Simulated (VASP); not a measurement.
# NaF in VASP: work function with r2SCAN

Aim: the work function of NaF with r2SCAN.

All numbers are computed with VASP 6.6.1; they aren't measurements. Logs are shortened: lines on timing, memory, paths and dates and some standing lists are left out, and cuts for length are marked.

### Step 1. The structure

The cell holds a slab with vacuum, 8 atoms: a = 3.233 Å, b = 3.233 Å, c = 20.859 Å, α = 90.00°, β = 90.00°, γ = 90.00°.

The cell was built by a generator and needn't be a form met in nature.

### Step 2. Work function, r2SCAN

Contents of INCAR:

```
ALGO = Normal ; DIPOL = 0.5 0.5 0.500
EDIFF = 1E-6 ; ENCUT = 520
IDIPOL = 3 ; ISIF = 2
ISMEAR = 0 ; KPAR = 2
LASPH = T ; LCHARG = T
LDIPOL = T ; LMIXTAU = T
LREAL = F ; LVACPOTAV = T
LVHAR = T ; LWAVE = F
METAGGA = R2SCAN ; NELM = 100
PREC = Accurate ; SIGMA = 0.03
```

Contents of KPOINTS:

```
k-points
0
Gamma
  8 8 1
```

Contents of POSCAR:

```
NaF                                     
1.0
    3.2333023300      0.0000000000      0.0000000000
    0.0000000000      3.2333023300      0.0000000000
    0.0000000000      0.0000000000     20.8588700000
  Na              F             
     4     4
Direct
     1.0000000000000000    1.0000000000000000    0.3357267643222173
     0.5000000000000000    0.5000000000000000    0.4450527479372655
     1.0000000000000000    0.0000000000000000    0.5549472520627347
     0.5000000000000000    0.5000000000000000    0.6642732356777827
     0.5000000000000000    0.5000000000000000    0.3348560349194320
     0.0000000000000000    1.0000000000000000    0.4451892483653946
     0.5000000000000000    0.5000000000000000    0.5548107516346052
     0.0000000000000000    0.0000000000000000    0.6651439650805681
```

Potentials or basis: VASP PAW PBE potentials, release 64 (Na_pv, F).

Command:

```console
$ cat potpaw_PBE.64/Na_pv/POTCAR potpaw_PBE.64/F/POTCAR > POTCAR
$ mpirun -np 2 vasp_std > vasp.out
```

OUTCAR:

```text
EDIFF = 1E-6
   ENCUT = 520
   ISIF = 2
   ISMEAR = 0
   LASPH = T
   LREAL = F
   METAGGA = R2SCAN
   NELM = 100
   PREC = Accurate

 ion  position               nearest neighbor table
   1  0.000  0.000  0.336-   6 2.28   5 2.29   5 2.29   5 2.29   5 2.29
   2  0.500  0.500  0.445-   6 2.29   6 2.29   6 2.29   6 2.29   7 2.29   5 2.30
   3  0.000  0.000  0.555-   7 2.29   7 2.29   7 2.29   7 2.29   6 2.29   8 2.30
   4  0.500  0.500  0.664-   7 2.28   8 2.29   8 2.29   8 2.29   8 2.29
   5  0.500  0.500  0.335-   1 2.29   1 2.29   1 2.29   1 2.29   2 2.30
   6  0.000  0.000  0.445-   1 2.28   2 2.29   2 2.29   2 2.29   2 2.29   3 2.29
   7  0.500  0.500  0.555-   4 2.28   3 2.29   3 2.29   3 2.29   3 2.29   2 2.29
   8  0.000  0.000  0.665-   4 2.29   4 2.29   4 2.29   4 2.29   3 2.30

  LATTYP: Found a simple tetragonal cell.
 ALAT       =     3.2333023300
 C/A-ratio  =     6.4512587661

  Lattice vectors:

 A1 = (   3.2333023300,   0.0000000000,   0.0000000000)
 A2 = (   0.0000000000,   3.2333023300,   0.0000000000)
 A3 = (   0.0000000000,   0.0000000000,  20.8588700000)

Analysis of symmetry for initial positions (statically):
=====================================================================
 Subroutine PRICEL returns:
 Original cell was already a primitive cell.

 Routine SETGRP: Setting up the symmetry group for a
 simple tetragonal supercell.

 Subroutine GETGRP returns: Found 16 space group operations
 (whereof  8 operations were pure point group operations)
 out of a pool of 16 trial point group operations.

The static configuration has the point symmetry C_4v.
 The point group associated with its full space group is D_4h.

Analysis of symmetry for dynamics (positions and initial velocities):
=====================================================================
 Subroutine PRICEL returns:
 Original cell was already a primitive cell.

 Routine SETGRP: Setting up the symmetry group for a
 simple tetragonal supercell.

 Subroutine GETGRP returns: Found 16 space group operations
 (whereof  8 operations were pure point group operations)
 out of a pool of 16 trial point group operations.

The dynamic configuration has the point symmetry C_4v.
 The point group associated with its full space group is D_4h.

 Subroutine INISYM returns: Found 16 space group operations
 (whereof  8 operations are pure point group operations),
 and found     1 'primitive' translations

----------------------------------------------------------------------------------------

                                     Primitive cell

  volume of cell :     218.0637

  direct lattice vectors                    reciprocal lattice vectors
     3.233302330  0.000000000  0.000000000     0.309281316  0.000000000  0.000000000
     0.000000000  3.233302330  0.000000000     0.000000000  0.309281316  0.000000000
     0.000000000  0.000000000 20.858870000     0.000000000  0.000000000  0.047941236

  length of vectors
     3.233302330  3.233302330 20.858870000     0.309281316  0.309281316  0.047941236

  position of ions in fractional coordinates (direct lattice)
     0.000000000  0.000000000  0.335726764
     0.500000000  0.500000000  0.445052748
     0.000000000  0.000000000  0.554947252
     0.500000000  0.500000000  0.664273236
     0.500000000  0.500000000  0.334856035
     0.000000000  0.000000000  0.445189248
     0.500000000  0.500000000  0.554810752
     0.000000000  0.000000000  0.665143965

  ion indices of the primitive-cell ions
   primitive index   ion index
                 1           1
                 2           2
                 3           3
                 4           4
                 5           5
                 6           6
                 7           7
                 8           8

----------------------------------------------------------------------------------------

 KPOINTS: k-points

Automatic generation of k-mesh.
 Grid dimensions read from file:
 generate k-points for:    8    8    1

 Generating k-lattice:

  Cartesian coordinates                     Fractional coordinates (reciprocal lattice)
     0.038660165  0.000000000  0.000000000     0.125000000  0.000000000  0.000000000
     0.000000000  0.038660165  0.000000000     0.000000000  0.125000000  0.000000000
     0.000000000  0.000000000  0.047941236     0.000000000  0.000000000  1.000000000

  Length of vectors
     0.038660165  0.038660165  0.047941236

  Shift w.r.t. Gamma in fractional coordinates (k-lattice)
     0.000000000  0.000000000  0.000000000

 Subroutine IBZKPT returns following result:
 ===========================================

 Found     15 irreducible k-points:

 Following reciprocal coordinates:
            Coordinates               Weight
  0.000000  0.000000  0.000000      1.000000
  0.125000  0.000000  0.000000      4.000000
  0.250000  0.000000  0.000000      4.000000
  0.375000  0.000000  0.000000      4.000000
  0.500000  0.000000  0.000000      2.000000
  0.125000  0.125000  0.000000      4.000000
  0.250000  0.125000  0.000000      8.000000
  0.375000  0.125000  0.000000      8.000000
  0.500000  0.125000  0.000000      4.000000
  0.250000  0.250000  0.000000      4.000000
  0.375000  0.250000  0.000000      8.000000
  0.500000  0.250000  0.000000      4.000000
  0.375000  0.375000  0.000000      4.000000
  0.500000  0.375000  0.000000      4.000000
  0.500000  0.500000  0.000000      1.000000
   k-points           NKPTS =     15   k-points in BZ     NKDIM =     15   number of bands    NBANDS=     33
   number of dos      NEDOS =    301   number of ions     NIONS =      8
   total plane-waves  NPLWV =  92160
   dimension x,y,z NGX =    24 NGY =   24 NGZ =  160
   dimension x,y,z NGXF=    48 NGYF=   48 NGZF=  320
   ions per type =               4   4
   NGX,Y,Z   is equivalent  to a cutoff of  12.34, 12.34, 12.75 a.u.
   NGXF,Y,Z  is equivalent  to a cutoff of  24.68, 24.68, 25.50 a.u.
 SYSTEM =  unknown system
   PREC   = accura    normal or accurate (medium, high low for compatibility)
   ISTART =      0    job   : 0-new  1-cont  2-samecut
   ICHARG =      2    charge: 1-file 2-atom 10-const
   ISPIN  =      1    spin polarized calculation?
   LNONCOLLINEAR =      F non collinear calculations
   LSORBIT =      F    spin-orbit coupling
   LASPH  =      T    aspherical Exc in radial PAW
   ENCUT  =  520.0 eV  38.22 Ry    6.18 a.u.   6.01  6.01 38.78*2*pi/ulx,y,z
   NELM   =    100;   NELMIN=  2; NELMDL= -5     # of ELM steps
   EDIFF  = 0.1E-05   stopping-criterion for ELM
   LREAL  =      F    real-space projection
   EDIFFG = 0.1E-04   stopping-criterion for IOM
   NSW    =      0    number of steps for IOM
   IBRION =     -1    ionic relax: 0-MD 1-quasi-New 2-CG
   NFREE  =      0    steps in history (QN), initial steepest desc. (CG)
   ISIF   =      2    stress and relaxation
   ISYM   =      2    0-nonsym 1-usesym 2-fastsym
   POTIM  = 0.5000    time-step for ionic-motion
   TEBEG  =    0.0;   TEEND  =   0.0 temperature during run
   PSTRESS=    0.0 pullay stress
   NELECT =      56.0000    total number of electrons
   NUPDOWN=      -1.0000    fix difference up-down
   EMIN   =  10.00;   EMAX   =-10.00  energy-range for DOS
   EFERMI =   0.00;   METHOD = LEGACY
   ISMEAR =     0;   SIGMA  =   0.03  broadening in eV -4-tet -1-fermi 0-gaus
   EFERMI_NEDOS =   21; number of points for ismear=-14 and -15
   IALGO  =     38    algorithm
   IMIX   =      4    mixing-type and parameters
     AMIX     =   0.40;   BMIX     =  1.00
     AMIX_MAG =   1.60;   BMIX_MAG =  1.00
  volume/ion in A,a.u.               =      27.26       183.95
  Fermi-wavevector in a.u.,A,eV,Ry     =   1.040582  1.966415 14.732541  1.082811
  Thomas-Fermi vector in A             =   2.175164
   LORBIT       =      0    0 simple, 1 ext, 2 COOP (PROOUT), +10 PAW based schemes
   METAGGA = R2SCAN    functional components
   LHFCALC =     F    Hartree Fock is set to
   AEXX    =    0.0000 exact exchange contribution
   IVDW    =     0    specifies the selected vdW correction
   LEPSILON=     F    determine dielectric tensor
   LRPA    =     F    only Hartree local field effects (RPA)
 non-spin polarized calculation
 Gauss-broadening in eV      SIGMA  =   0.03
  energy-cutoff  :      520.00
  volume of cell :      218.06
 maximum number of plane-waves:      5928
   NGX = 13   NGY = 13   NGZ = 77

 dipolmoment           0.000000      0.000000      0.000000 electrons x Angstroem

 number of electron      55.9999896 magnetization

 dipolmoment           0.000000      0.000000     -0.000000 electrons x Angstroem

 Free energy of the ion-electron system (eV)
  ---------------------------------------------------
  ext. energy  EPLUGINS =         0.00000000
  ---------------------------------------------------
  free energy    TOTEN  =       -49.92948558 eV

  energy without entropy =      -49.92948558  energy(sigma->0) =      -49.92948558

 E-fermi :  -4.8969     XC(G=0):  -4.7252

 val. band max:       -5.1305636865   @ k =   0.0000   0.0000   0.0000
 cond. band min:       1.5147569231   @ k =   0.0000   0.0000   0.0000
 fundamental gap:      6.6453206096
 Fermi energy:        -4.8968656327

 k-point     1 :       0.0000    0.0000    0.0000
  band No.  band energies     occupation
      1     -25.6589      2.00000
      2     -25.5997      2.00000
      3     -25.2710      2.00000
      4     -25.2169      2.00000
      5     -24.9481      2.00000
      6     -24.9151      2.00000
[... 25 lines left out ...]
     32       3.3008      0.00000
     33       3.6141      0.00000

 k-point     2 :       0.1250    0.0000    0.0000
  band No.  band energies     occupation
      1     -25.7025      2.00000
      2     -25.6502      2.00000
      3     -25.3974      2.00000
      4     -25.3563      2.00000
      5     -24.9644      2.00000
      6     -24.9256      2.00000
[... 25 lines left out ...]
     32       3.5567      0.00000
     33       3.8728      0.00000

 k-point     3 :       0.2500    0.0000    0.0000
  band No.  band energies     occupation
      1     -25.7950      2.00000
      2     -25.7589      2.00000
      3     -25.5840      2.00000
      4     -25.5544      2.00000
      5     -24.9732      2.00000
      6     -24.9535      2.00000
[... 25 lines left out ...]
     32       4.2897      0.00000
     33       4.6077      0.00000

 k-point     4 :       0.3750    0.0000    0.0000
  band No.  band energies     occupation
      1     -25.8729      2.00000
      2     -25.8553      2.00000
      3     -25.7152      2.00000
      4     -25.6990      2.00000
      5     -24.9743      2.00000
      6     -24.9662      2.00000
[... 25 lines left out ...]
     32       5.3670      0.00000
     33       5.7298      0.00000

 k-point     5 :       0.5000    0.0000    0.0000
  band No.  band energies     occupation
      1     -25.8969      2.00000
      2     -25.8969      2.00000
      3     -25.7566      2.00000
      4     -25.7566      2.00000
      5     -24.9717      2.00000
      6     -24.9717      2.00000
[... 280 lines left out ...]
 k-point    13 :       0.3750    0.3750    0.0000
  band No.  band energies     occupation
      1     -25.6330      2.00000
      2     -25.6221      2.00000
      3     -25.4094      2.00000
      4     -25.3969      2.00000
      5     -24.9783      2.00000
      6     -24.9781      2.00000
[... 25 lines left out ...]
     32       7.3346      0.00000
     33       7.6913      0.00000

 k-point    14 :       0.5000    0.3750    0.0000
  band No.  band energies     occupation
      1     -25.5787      2.00000
      2     -25.5787      2.00000
      3     -25.3281      2.00000
      4     -25.3281      2.00000
      5     -24.9763      2.00000
      6     -24.9763      2.00000
[... 25 lines left out ...]
     32       7.3984      0.00000
     33       8.2633      0.00000

 k-point    15 :       0.5000    0.5000    0.0000
  band No.  band energies     occupation
      1     -25.5048      2.00000
      2     -25.5048      2.00000
      3     -25.1314      2.00000
      4     -25.1314      2.00000
      5     -24.9894      2.00000
      6     -24.9894      2.00000
[... 25 lines left out ...]
     32       8.4643      0.00000
     33       8.5035      0.00000

------------------------ aborting loop because EDIFF is reached ----------------------------------------

  FORCE on cell =-STRESS in cart. coord.  units (eV):
  Direction    XX          YY          ZZ          XY          YZ          ZX
  --------------------------------------------------------------------------------------
  -------------------------------------------------------------------------------------
  Total       -1.1385328     -1.1385328     -0.0521317      0.0000000     -0.0000000      0.0000000
  in kB       -8.3651307     -8.3651307     -0.3830269      0.0000000     -0.0000000      0.0000000
  external PRESSURE =      -5.7044294 kB  Pullay stress =       0.0000000 kB

 VOLUME and BASIS-vectors are now :
 -----------------------------------------------------------------------------
  energy-cutoff  :      520.00
  volume of cell :      218.06
      direct lattice vectors                 reciprocal lattice vectors
     3.233302330  0.000000000  0.000000000     0.309281316  0.000000000  0.000000000
     0.000000000  3.233302330  0.000000000     0.000000000  0.309281316  0.000000000
     0.000000000  0.000000000 20.858870000     0.000000000  0.000000000  0.047941236

 POSITION                                       TOTAL-FORCE (eV/Angst)
 -----------------------------------------------------------------------------------
      0.00000      0.00000      7.00288         0.000000      0.000000      0.000055
      1.61665      1.61665      9.28330        -0.000000      0.000000     -0.000411
      0.00000      0.00000     11.57557        -0.000000     -0.000000      0.000411
      1.61665      1.61665     13.85599        -0.000000      0.000000     -0.000055
      1.61665      1.61665      6.98472        -0.000000     -0.000000     -0.001192
      0.00000      0.00000      9.28614        -0.000000      0.000000     -0.007465
      1.61665      1.61665     11.57273        -0.000000      0.000000      0.007465
      0.00000      0.00000     13.87415        -0.000000      0.000000      0.001192
 -----------------------------------------------------------------------------------
    total drift:                                0.000000     -0.000000      0.000000

  FREE ENERGIE OF THE ION-ELECTRON SYSTEM (eV)
  ---------------------------------------------------
  free  energy   TOTEN  =       -49.9294855830 eV

  energy  without entropy=      -49.9294855830  energy(sigma->0) =      -49.92948558

 vacuum level on the upper side and lower side of the slab         2.074         2.074
```

Run time: 6.5 min. Hardware: 2 MPI ranks of Intel Xeon 6975P-C (Granite Rapids), shared host; peak memory 0.35 GiB.

What came out:

```yaml
Free_energy: -49.9295 eV
Largest_force: 0.007 eV/Å
Band_gap_on_the_k_mesh: 6.65 eV, direct
Ionisation_potential_of_the_upper_face: 7.20 eV
```

Forces on the atoms (eV/Å):
```
Na   0.000  0.000  0.000
Na   0.000  0.000  0.000
Na   0.000  0.000  0.000
Na   0.000  0.000  0.000
F    0.000  0.000 -0.001
F    0.000  0.000 -0.007
F    0.000  0.000  0.007
F    0.000  0.000  0.001
```

Caveat: the PAW data sets were made with another functional, which shifts forces and pressure a little.
